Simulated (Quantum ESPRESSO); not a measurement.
**NbW: equation of state with PBE**

Crystal: NbW.

```xyz
2
Lattice="0.0000 2.6793 2.6793 2.6793 0.0000 2.6793 2.6793 2.6793 0.0000" Properties=species:S:1:pos:R:3 pbc="T T T"
Nb    0.0000    0.0000    0.0000
W     2.6793    2.6793    2.6793
```

The cell was built by a generator and needn't be a form met in nature.

| Property | Result |
| --- | --- |
| Program | Quantum ESPRESSO 7.5 |
| Task | equation of state |
| Functional | PBE |
| Potentials or basis | SSSP 1.3 efficiency PBE |
| Cutoff | 748 eV |
| Density cutoff | 5987 eV |
| k mesh | 9 × 9 × 9 |
| Occupations | fermi-dirac, width 0.05 eV |
| Spin | no spin polarisation |
| Mixing beta | 0.5 |
| Most SCF iterations | 120 |
| SCF threshold | 4e-10 Ry |

```yaml
Equilibrium_volume: 19.25 Å³/atom
Bulk_modulus: 171 GPa
Pressure_derivative_of_the_bulk_modulus: 4.1
```

Energy against volume, from the lowest point:
```tsv
volume (Å³/atom)	energy (meV/atom)
18.081	42.17
18.465	18.31
18.850	4.59
19.235	0.00
19.619	3.65
20.004	14.74
20.389	32.54
```

All runs of the series together: 3.9 min on 1 thread of Arm Neoverse V2, with other jobs on the host.

Spin-orbit coupling is left out, which matters for the levels of W.
